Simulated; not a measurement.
# NaGdS2 (NaFeO2 type): exact exchange against the cheap answer (a further series), part 3 of 3

Aim: see how the gap and pressure of NaGdS2 (NaFeO2 type) move with the amount and range of exact exchange, and what each run costs.

DFT at several levels, plane waves, PAW. The steps go on from the part before.

### 4 r²SCAN0 form (fraction 0.15)

Input file input.yaml:

```yaml
crystal:
  lattice:
    - [2.0089878997, 1.1598897047, 6.624798002]
    - [-2.0089878997, 1.1598897047, 6.624798002]
    - [0.0, -2.3197794094, 6.624798002]
  atoms:
    - { symbol: Na, position: [0.5, 0.5, 0.5] }
    - { symbol: Gd, position: [0.0, 0.0, 0.0], spin: 7.68 }
    - { symbol: S, position: [0.2563294065, 0.2563294065, 0.2563294065] }
    - { symbol: S, position: [0.7436705935, 0.7436705935, 0.7436705935] }
basis:
  ecutwfc: 500
  ecutrho_ratio: 4
kpoints:
  mp_grid: { grid: [4, 4, 4] }
hamiltonian:
  xc: { exchange: r2scan, correlation: r2scan, exx: { coeff: 0.15 } }
scf:
  occupations: { method: gaussian, width: 0.05 }
  n_extra_bands: 16
output:
  forces: true
  stress: true
  eigenvalues: true
  populations: true
  hubbard: { sites: [{ species: Gd, l: f }] }
  dos: { projected: true, de: 0.02 }
magnetization:
  spin_polarized: true
checkpoint:
  read: start.run
  write: ck
  compress: false
  write_wavefunctions: false
  write_every: 100000
```

start.run holds the state of a PBE+U run on this cell.

Command:

```console
$ dft run input.yaml --threads 4 --pin off --max-ram 6144MiB --backend cpu --events-out ev --progress --plain --runs-dir out
```

Log:

```text
Warning: output.stress: scf.convergence.dr2_threshold = 1e-7 eV (the SCF's general default) is looser than the 4e-10 eV advised for a printed stress (1e-10 eV for each atom of the cell: 4). What an SCF threshold leaves in a stress goes as its square root, and in the free energy as the threshold itself, and one threshold admits the most on a small cell: of the crystals measured, under no hybrid functional and no lock of the moments, on runs that ended without the residual-converged pass, on stresses that held no estimate of that error, the worst erred by over 100 MPa in a component at 1e-7 eV an atom and by under 5 at 1e-10. Set scf.convergence.dr2_threshold to 4e-10 eV or tighter. The threshold is an SCF's pass mark: one that does not reach it within its budget of iterations ends unconverged, or closes short of it on a stop that the run arms, and scf.convergence.dr2_threshold's page says what that costs each kind of run
Warning: output.stress: scf.exx.energy_threshold = 1e-6 eV is looser than the 4e-8 eV advised for a stress under a hybrid functional (1e-8 eV for each atom of the cell: 4). Every SCF of the exchange loop can meet its threshold on dr2 while the loop round them stops early: no threshold on dr2 bounds what that leaves in the stress. Set scf.exx.energy_threshold to 4e-8 eV or tighter. The threshold is the loop's pass mark: a loop that does not reach it within its budget of cycles ends unconverged, and scf.exx.energy_threshold's page has the law
checkpoint.read: the saved state has a plane-wave cutoff of 420 eV and this run 500 eV. It starts from the saved density, and keeps saved orbitals only where an evaluate: run saved them
Warning: checkpoint.read: basis.xc_grid differs: saved 2, current 4 (points along each axis for each point of the dense box; where the key is left out runs that use forces, runs that use the stress, dielectric runs by a finite field, finite-displacement phonons, runs of phonons.displacement_patterns under a GGA or a meta-GGA, phonons by method: dfpt, dielectric runs by the response, runs on support functions, runs on PAW files under a meta-GGA or a hybrid on one, runs at kind: all_electron or under a hybrid on a GGA, runs under a text's formulas of a gradient, and runs on PAW files that evaluate rPW86 or Becke's exchange or LYP's correlation can take a finer level, which can go by the root key accuracy; a number is taken as typed: the saved number, typed, holds this deck to the state's level, where the deck is accepted there); the SCF iterates at this deck's level from the saved density; a trajectory continued from that state goes on on another energy surface; basis.xc_grid: 2, typed and accepted, keeps it on the saved one
Warning: checkpoint.read: hamiltonian.xc differs: saved pbe, current {"exchange":"r2scan","correlation":"r2scan","exx":{"coeff":0.15,"omega":null}}; the SCF iterates under this deck's functional from the saved state
Warning: checkpoint.read: the saved state's DFT+U term is not this run's: `term`: saved present, current none. As far as this difference goes, the run starts from the state without its orbitals and occupation matrices. It converges under its own deck, and can end on the saved state's solution where another lies lower in energy: compare its result with that of a run that reads no state
Warning: RAYON_NUM_THREADS=4 ignored (pool sized by the plan → 4); use --threads N
basis.fft_grid_basis auto: the FFT boxes are laid along the combinations [[1, 0, -1], [0, 1, -1], [0, 0, 1]] of the cell's own vectors, 4.018, 4.018 and 7.019 Å long. The dense box has 30×30×54 points. Along the cell's own vectors, as sized, it would have 54×54×54, 3.24 times as many. Of the 12 symmetry operations that the crystal satisfies within crystal.symmetry.tolerance (time reversal apart; of a slab, those that keep its plane) the dense box along the cell's own vectors carries 12, and the one as laid loses 8 of those. basis.fft_grid_basis: typed keeps the cell's own vectors: state it where this run's energies or levels are differenced outside the engine with another run's, or held beside a run that keeps those vectors.
Gd: projections on atomic orbitals take those of the free atom [Kr 4d10] 4f7 5s2 5p6 5d1 6s2, of charge +0.00 (hamiltonian.pseudopotentials.projection_atoms); the dataset's partial waves leave at most 2.5e-4 of an orbital's norm unspanned inside its sphere
scf.n_extra_bands = 16 over 20 filled bands (N_el = 39.0): the run solves 36 bands
Engine: dft, aarch64-unknown-linux-gnu
Pseudopotentials: kind: paw
Pseudopotential: Na, paw, valence charge 9, recommended cutoff 500 eV (meta_gga), Na.paw
Pseudopotential: Gd, paw, valence charge 18, recommended cutoff 500 eV (meta_gga), Gd.paw
Pseudopotential: S, paw, valence charge 6, recommended cutoff 500 eV (meta_gga), S.paw
Functional definition: unnamed
  parameter a_1 = 0.15
  exchange = (1 - a_1)*r2scan_x + a_1*exact_x
  correlation = r2scan_c
Crystal: 4 atoms, lattice volume = 92.623 Å³
Basis set: ecut = 500 eV, 2389 PW (Γ), FFT grids on a1−a3, a2−a3, a3, exchange–correlation on 120×120×216 points (64 copies of the dense FFT grid, shifted against one another)
Bands: 36, of which v1, the nominal top of the filled ones, is band 20 counted from 1 (19 counted from 0)
Symmetry: 12 space group operations
Space group: R-3m (ITA 166), of the structure as read, at distance tolerance 4.5e-5 Å
Magnetic group: BNS 166.97 (UNI 1327), of the structure as read, at distance tolerance 4.5e-5 Å
k-points: 13 of 64
Non-local potential: Na, projectors of the file, l = 0: 3, l = 1: 2, l = 2: 1
Non-local potential: Gd, projectors of the file, l = 0: 3, l = 1: 2, l = 2: 2, l = 3: 3
Non-local potential: S, projectors of the file, l = 0: 2, l = 1: 2, l = 2: 2
PAW form: soft (Blöchl's): semilocal exchange-correlation on the pseudo side does not see the compensation charge
PAW frozen core: Na, regenerated for the run's functional, and the local potential with it (the file was generated under x = pbe(κ = 0.804, μ = 0.2195149727645171), c = pbe(β = 0.06672455060314922))
PAW frozen core: Gd, regenerated for the run's functional, and the local potential with it (the file was generated under x = pbe(κ = 0.804, μ = 0.2195149727645171), c = pbe(β = 0.06672455060314922))
PAW frozen core: S, regenerated for the run's functional, and the local potential with it (the file was generated under x = pbe(κ = 0.804, μ = 0.2195149727645171), c = pbe(β = 0.06672455060314922))
PAW one-centre angular grid: Na, 302 points (default); XC on 339 of its mesh's 2595 points in the sphere
PAW one-centre angular grid: Gd, 2702 points (default); XC on 224 Gauss nodes
PAW one-centre angular grid: S, 302 points (default); XC on 160 Gauss nodes
Initial density: read from a saved state, or passed on in memory by an earlier SCF of this step, an earlier step, the calling program or the single point that the run made first
Starting moments: Σ|m| = 7.68 μB on 1 of 4 sites; this step starts from the density that it was given
Initial wavefunctions: pseudopotential atomic-orbital guess
Functional: x = 0.85 r2scan + 0.15 exact, c = r2scan; τ floored in thin density (d = 2e-4 eV/Å³)
Frozen-core exchange: fock
iter 1 solved again at ethr=9.18e-5 eV; its pass at ethr=1.00e-1 eV (dr2=3.58e-2 eV) is discarded
SCF iter   1: F=—  HF=-12653.103824 eV  |F-HF|=—  |Δ(HF+E_count)|=         —  Δρ=6.48e-3 (↑6.48e-3 ↓3.30e-3)  dr2=4.06e-2  dr2_τ=5.12e-1  dr2_m=8.17e-3  M=7.000 μB ∫|m|=7.117 μB  β_m=0.30  ethr=9.18e-5  ⟨swp⟩=4.7  Hψ=4723  notcnv=0
preconditioner: auto → none  [insulator: Δε(μ)=3.279 eV  Ē_g=13.202 eV  σ=0.050 eV  W_gap=1.00  n_scr=22 (ndim 8)  ℏωp=18.5 eV  f_vac=0.013  D(μ)=0.00/eV (n_scr^D=0)]
SCF iter   2: F=—  HF=-12653.338634 eV  |F-HF|=—  |Δ(HF+E_count)|=   2.35e-1  Δρ=3.34e-3 (↑3.34e-3 ↓2.93e-3)  dr2=1.53e-2  dr2_τ=5.31e-4  dr2_m=4.02e-3  M=7.000 μB ∫|m|=7.171 μB  β_m=0.46  ethr=9.18e-5  ⟨swp⟩=3.7  Hψ=2583  notcnv=0  defer=1
SCF iter   3: F=—  HF=-12653.337037 eV  |F-HF|=—  |Δ(HF+E_count)|=   1.60e-3  Δρ=9.89e-4 (↑9.89e-4 ↓9.69e-4)  dr2=3.32e-3  dr2_τ=1.87e-4  dr2_m=2.97e-4  M=7.000 μB ∫|m|=7.197 μB  β_m=0.48  ethr=3.87e-5  ⟨swp⟩=3.1  Hψ=2470  notcnv=0
SCF iter   4: F=—  HF=-12653.336729 eV  |F-HF|=—  |Δ(HF+E_count)|=   3.08e-4  Δρ=4.81e-4 (↑4.37e-4 ↓4.81e-4)  dr2=4.87e-4  dr2_τ=1.01e-5  dr2_m=8.22e-5  M=7.000 μB ∫|m|=7.192 μB  β_m=0.48  ethr=8.06e-6  ⟨swp⟩=3.1  Hψ=1637  notcnv=0
iter 5 solved again at ethr=8.85e-8 eV; its pass at ethr=1.19e-6 eV (dr2=3.45e-5 eV) is discarded
SCF iter   5: F=—  HF=-12653.336699 eV  |F-HF|=—  |Δ(HF+E_count)|=   3.07e-5  Δρ=2.17e-4 (↑2.17e-4 ↓2.09e-4)  dr2=3.51e-5  dr2_τ=2.24e-6  dr2_m=2.32e-5  M=7.000 μB ∫|m|=7.192 μB  β_m=0.58  ethr=8.85e-8  ⟨swp⟩=3.3  Hψ=3346  notcnv=0
SCF iter   6: F=—  HF=-12653.336730 eV  |F-HF|=—  |Δ(HF+E_count)|=   3.16e-5  Δρ=5.07e-5 (↑5.07e-5 ↓4.82e-5)  dr2=6.61e-6  dr2_τ=1.38e-7  dr2_m=1.58e-6  M=7.000 μB ∫|m|=7.192 μB  β_m=0.67  ethr=8.85e-8  ⟨swp⟩=3.5  Hψ=1852  notcnv=0
SCF iter   7: F=-12653.336729 eV  HF=-12653.336731 eV  |F-HF|=1.89e-6  |Δ(HF+E_count)|=   9.42e-7  Δρ=1.95e-5 (↑1.45e-5 ↓1.95e-5)  dr2=2.42e-6  dr2_τ=3.23e-8  dr2_m=1.55e-7  M=7.000 μB ∫|m|=7.192 μB  ethr=1.67e-8  ⟨swp⟩=3.5  Hψ=1926  notcnv=0
SCF 1 stopped early in 7 iterations: F = -12653.336729 eV  dr2 = 2.42e-6
  Residual-converged pass: ⟨swp⟩=4.0  Hψ=2020  notcnv=0  max |occ|·‖R‖ = 6.6e-6 eV (tolerance 6.7e-6 eV)  dr2=2.46e-6  dr2_τ=3.48e-8  dr2_m=1.61e-7  dr2_onsite=1.12e-7  max |Δocc| = 0.0e0
hybrid outer 1: dexx = +1.085e-2 eV, tail = 3.55e-5 eV
Initial density: handed on by an earlier stage of this run
Initial wavefunctions: those handed on with the density
Frozen-core exchange: fock
SCF iter   1: F=—  HF=-12653.336354 eV  |F-HF|=—  |Δ(HF+E_count)|=         —  Δρ=3.49e-5 (↑1.12e-5 ↓3.49e-5)  dr2=3.65e-6  dr2_τ=3.35e-8  dr2_m=1.65e-7  M=7.000 μB ∫|m|=7.191 μB  β_m=0.30  ethr=4.56e-7  ⟨swp⟩=3.9  Hψ=2192  notcnv=0
preconditioner: auto → none  [insulator: Δε(μ)=3.180 eV  Ē_g=13.156 eV  σ=0.050 eV  W_gap=1.00  n_scr=22 (ndim 8)  ℏωp=18.5 eV  f_vac=0.016  D(μ)=0.00/eV (n_scr^D=0)]
SCF iter   2: F=—  HF=-12653.336354 eV  |F-HF|=—  |Δ(HF+E_count)|=   3.47e-7  Δρ=2.45e-5 (↑9.27e-6 ↓2.45e-5)  dr2=6.62e-7  dr2_τ=2.11e-8  dr2_m=1.37e-7  M=7.000 μB ∫|m|=7.190 μB  β_m=0.38  ethr=8.89e-9  ⟨swp⟩=3.7  Hψ=1640  notcnv=0
SCF iter   3: F=—  HF=-12653.336355 eV  |F-HF|=—  |Δ(HF+E_count)|=   2.75e-7  Δρ=1.17e-5 (↑1.06e-5 ↓1.17e-5)  dr2=1.51e-7  dr2_τ=6.40e-9  dr2_m=5.81e-8  M=7.000 μB ∫|m|=7.190 μB  β_m=0.51  ethr=1.68e-9  ⟨swp⟩=3.3  Hψ=1665  notcnv=0
SCF iter   4: F=—  HF=-12653.336355 eV  |F-HF|=—  |Δ(HF+E_count)|=   1.04e-7  Δρ=7.94e-6 (↑3.13e-6 ↓7.94e-6)  dr2=9.07e-8  dr2_τ=1.03e-9  dr2_m=1.96e-8  M=7.000 μB ∫|m|=7.190 μB  β_m=0.51  ethr=3.81e-10  ⟨swp⟩=3.3  Hψ=1909  notcnv=0  defer=1
SCF iter   5: F=—  HF=-12653.336355 eV  |F-HF|=—  |Δ(HF+E_count)|=   2.99e-8  Δρ=3.23e-6 (↑1.81e-6 ↓3.23e-6)  dr2=6.54e-9  dr2_τ=1.52e-10  dr2_m=4.43e-9  M=7.000 μB ∫|m|=7.190 μB  β_m=0.54  ethr=2.32e-10  ⟨swp⟩=3.3  Hψ=1618  notcnv=0  defer=1
SCF iter   6: F=—  HF=-12653.336355 eV  |F-HF|=—  |Δ(HF+E_count)|=   1.18e-8  Δρ=1.15e-6 (↑1.06e-6 ↓1.15e-6)  dr2=2.85e-10  dr2_τ=3.35e-11  dr2_m=9.50e-10  M=7.000 μB ∫|m|=7.190 μB  β_m=0.76  ethr=1.63e-11  ⟨swp⟩=3.9  Hψ=2419  notcnv=0
SCF iter   7: F=-12653.336355 eV  HF=-12653.336355 eV  |F-HF|=4.37e-11  |Δ(HF+E_count)|=   2.91e-9  Δρ=2.63e-7 (↑2.63e-7 ↓1.49e-7)  dr2=1.26e-10  dr2_τ=2.86e-12  dr2_m=2.74e-11  M=7.000 μB ∫|m|=7.190 μB  ethr=1.02e-12 (applied; sched 1.00e-12)  ⟨swp⟩=4.5  Hψ=2158  notcnv=0
SCF 2 converged in 7 iterations: F = -12653.336355 eV  dr2 = 1.26e-10
  Residual-converged pass: ⟨swp⟩=2.8  Hψ=1513  notcnv=0  max |occ|·‖R‖ = 2.6e-7 eV (tolerance 2.7e-7 eV)  dr2=1.26e-10  dr2_τ=2.83e-12  dr2_m=2.75e-11  dr2_onsite=4.82e-12  max |Δocc| = 0.0e0
hybrid outer 2: dexx = +1.117e-6 eV, tail = 9.12e-9 eV, Δε = 4.13e-3 eV (about 8.00e-5 eV left of the loop's levels), ΔF = 1.35e-3 eV/Å (tail 3.55e-4)
this state was not tested for a lower state beside it, because the functional holds exact exchange (a hybrid, or Hartree-Fock), whose exchange loop this test does not read (fock_operator); the stability check (scf.self_checks: high) cannot read this state: a pseudopotential is PAW: the check reads norm-conserving sets alone
hybrid SCF converged: 2 outer / 14 inner (+0 warm-up), last move |dexx| = 1.12e-6 eV, tail = 9.12e-9 eV
Magnetization: 7.0000 μB (23.0000 up, 16.0000 down)
Absolute magnetization: 7.1899 μB (∫|ρ↑−ρ↓|, with the PAW one-centre terms)
Spin contamination: 0.0146 ħ² per cell (⟨S²⟩ above its minimum at these occupations)
Per-site moments (μB) at R_I (Å): [(-0.0026730099488375472, 1.2066505815961497), (6.997447304298729, 1.1463879074587222), (-0.037866995754699054, 1.1463879074587222), (-0.037866995754700615, 1.1463879074587224)]
Free energy (F): -12653.336355 eV
Frozen-core exchange: fock
Harris-Foulkes:  -12653.336355 eV  (|F-HF|=4.37e-11)
Internal energy: -12653.336355 eV  (E = F + TS)
E sigma→0 (E₀):  -12653.336355 eV
Fermi energy:    7.346920 eV
--- Per-component energies (eV) ---
  E_band       = -359.672333
  E_kinetic    = 737.338869
  E_local      = -4001.383360  (includes V_loc(G=0)·N_el)
  E_nonlocal   = 457.132986
  E_hartree    = 1579.573676
  E_xc         = -387.376046
  E_vxc        = -453.741397  (∫ρ·V_xc dr)
  E_exx        = -84.398794  (= α·E_x^exact, valence–valence)
  E_paw        = -7929.726845  (= ΣΔE_a)
  E_vpaw       = -112.146242  (= ΣTr[D̂ρ^β])
  E_aug_tail   = 0.000002  (compensation charges beyond the density's cutoff)
  E_vtau       = 22.777340  (kinetic-family band-sum trace: ∫τ·v_τ [+ j·A + Jᵃ·Aᵃ] dr)
  E_ewald      = -3024.769483
  E_core_change = 0.272639  (= ΣΔE_core)
  E_smearing   = -0.000000  (= −TS)
  E_closure    = 0.000000  (closes the sum)
  Σ components = -12653.336355   (vs F -12653.336355, Δ=-1.82e-12)
--- Forces (eV/Å), atoms counted from 1 ---
  atom   1  Na     0.00000000    -0.00000000    -0.00000000
  atom   2  Gd    -0.00000000     0.00000000     0.00000000
  atom   3  S      0.00000000    -0.00000000     0.02783008
  atom   4  S      0.00000000     0.00000000    -0.02783008
  max |Σ_I F_I| component: 1.05e-30 eV/Å
--- Stress (GPa, compression-positive) ---
        0.145156       0.000000       0.000000
        0.000000       0.145156       0.000000
        0.000000       0.000000      -0.132151
  P = ⅓ Tr σ = 0.0527 GPa (0.527 kbar)
--- Band table (eV; the first three rows and the last of 26) ---
  k-point 0 ↑: bands = ["-48.9811", "-41.1928", "-18.6593", "-18.6483", "-18.6483", "-17.3635", "-17.1761", "-17.1761", "-6.9196", "-5.9044", "0.1822", "0.1822", "0.2101", "0.2325", "0.2479", "0.2479", "0.2814", "2.1557", "3.8082", "3.8082", "5.6818", "5.7561", "5.7561", "10.2413", "10.2413", "10.8078", "11.2168", "12.5568", "12.7452", "12.7452", "16.2562", "16.2562", "16.7491", "18.1589", "19.0471", "19.0471"]
  k-point 1 ↑: bands = ["-48.9809", "-41.1869", "-18.6568", "-18.6557", "-18.6500", "-17.3336", "-17.3156", "-17.2056", "-6.4982", "-6.0068", "0.2003", "0.2026", "0.2169", "0.2345", "0.2402", "0.2450", "0.2546", "2.7977", "3.4648", "3.8776", "3.9529", "5.2068", "5.3645", "9.8366", "11.3256", "11.3861", "12.1450", "12.8477", "13.4739", "14.1861", "15.9380", "16.2118", "17.3566", "17.8973", "18.2423", "18.5739"]
  k-point 2 ↑: bands = ["-48.9807", "-41.1810", "-18.6634", "-18.6541", "-18.6516", "-17.4624", "-17.2891", "-17.2346", "-6.2954", "-5.8434", "0.1964", "0.2146", "0.2307", "0.2393", "0.2503", "0.2539", "0.2680", "2.3953", "3.4936", "3.6348", "3.8903", "4.6091", "5.0318", "9.4649", "12.1978", "12.2590", "13.3220", "13.3575", "13.7315", "14.6155", "14.8549", "16.1976", "16.1998", "17.6149", "18.5887", "19.3208"]
  k-point 12 ↓: bands = ["-48.9824", "-37.4831", "-18.6600", "-18.6496", "-18.6496", "-14.8255", "-14.5297", "-14.5297", "-6.7385", "-6.0397", "3.2064", "3.9854", "4.0279", "4.0279", "5.3474", "5.3474", "11.1268", "11.1268", "11.1805", "11.2223", "11.5280", "11.5280", "11.7145", "11.7478", "11.8258", "11.8258", "13.1701", "13.5695", "13.5695", "13.6541", "14.5884", "16.7354", "16.7354", "19.1780", "19.1780", "19.8841"]
--- Löwdin populations: 4 sites ---
  site symbol       q [e]    m [muB]
     0     Na      8.3111    -0.0026
     1     Gd     17.2476     7.0770
     2      S      6.6715    -0.0411
     3      S      6.6715    -0.0411
  spilling = 0.002525 (of n_electrons = 39.000000)
--- Occupation matrices: 1 shell (Löwdin-built; ε = 2.00e-2, provisional) ---
  Gd1 f_4F: site group D3d (-3m)
  Gd1 f_4F up     Tr n = 6.9953  λ = 0.999 0.999 0.999 0.999 0.999 0.999 0.999  [7× z3 0.14 (T1u 0.43) Eu(0.57)]
  Gd1 f_4F dn     Tr n = 0.0549  λ = 0.000 0.004 0.004 0.005 0.013 0.013 0.016  [7× z3 0.14 (T1u 0.43) Eu(0.57)]
  Tr n, λ and their labels are of the run-group-symmetrised matrices; stabiliser: 12 of 24 elements of G0×{1,Θ} (closed), max defect 4.3e-15 at τ = 4.2e-3
```

Wall time 61 s (4 threads of Arm Neoverse V1, shared host); peak memory 2.1 GiB.

In short: volume 23.156 Å³/atom, pressure 0.05 GPa, gap on the mesh 3.18 eV, moments in the atoms' spheres Gd 7.00 μB.

States per cell in windows of 1 eV (zero at the valence-band top), total and by projection:

```csv
from,to,up,down,Gd 4f,S 3p,Gd 5d
-7,-6,0.00,0.00,0.00,0.00,0.00
-6,-5,7.00,0.00,6.96,0.03,0.00
-5,-4,0.00,0.00,0.00,0.00,0.00
-4,-3,0.63,0.38,0.00,0.70,0.17
-3,-2,1.50,1.61,0.01,2.38,0.43
-2,-1,2.44,2.69,0.03,4.15,0.76
-1,0,1.43,1.32,0.04,2.58,0.08
0,1,0.00,0.00,0.00,0.00,0.00
1,2,0.00,0.00,0.00,0.00,0.00
2,3,0.00,0.00,0.00,0.00,0.00
3,4,0.33,0.01,0.00,0.03,0.28
4,5,0.80,0.97,0.16,0.14,1.29
5,6,1.28,6.31,5.34,0.20,1.53
6,7,1.50,2.20,1.12,0.22,1.56
```

The projection uses the shells of the potentials' files: it has no valence p orbitals on Na, Gd, so such weight is missing from the shares.

The shells' filling, with natural orbitals sorted by occupation:

```csv
shell,channel,electrons,over 0.8,0.2 to 0.8,under 0.2
Gd 4f (atom 2),up,7.00,7,0,0
Gd 4f (atom 2),down,0.06,0,0,7
```

### 5 All levels side by side

What follows sums up all 3 parts.

| level | exact exchange | gap on the mesh (eV) | change of gap (eV) | pressure (GPa) | largest spin moment (μB) | wall time | CPU time |
| --- | --- | --- | --- | --- | --- | --- | --- |
| PBE with U = 6 eV on Gd 4f (earlier series) | 0.00 | 1.94 | 0 | 1.0 | 6.98 | 2.5 s | 7.2 s |
| HSE06 form (screening 0.4 Å⁻¹) | 0.25 | 2.51 | +0.57 | 0.4 | 6.99 | 49 s | 2.7 min |
| PBE0 + D4 | 0.25 | 3.57 | +1.63 | -1.4 | 6.99 | 48 s | 2.7 min |
| r²SCAN0 form (fraction 0.15) | 0.15 | 3.18 | +1.24 | 0.1 | 7.00 | 61 s | 3.6 min |

Changes count from PBE with U = 6 eV on Gd 4f. Times are on 4 threads of Arm Neoverse V1, shared host; the hybrid runs also made densities of states.

Against 1.94 eV at PBE with U = 6 eV on Gd 4f, the runs with exact exchange give 2.51 (HSE06 form (screening 0.4 Å⁻¹)) to 3.57 eV (PBE0 + D4). The pressure spans -1.4 to 1.0 GPa, negative where a level wants a smaller cell on this coarse mesh, whose own error is in all of them. Levels with a dispersion term owe part of their pull to it. The median run with exact exchange took 23 times the CPU time of the cheap one, which started from a converged state. The cutoffs differ: 500 eV for r²SCAN0 form (fraction 0.15), 420 eV otherwise. Gaps are over this coarse mesh alone, and total energies of different levels can't be compared. With a Hubbard U or exact exchange the result depends on the state in which the open shell ends, and a lower one can't be excluded. The program warned that the SCF threshold is loose for the stress of this hybrid run. Spin–orbit coupling is left out, though the cell holds Gd; it splits the 4f levels.
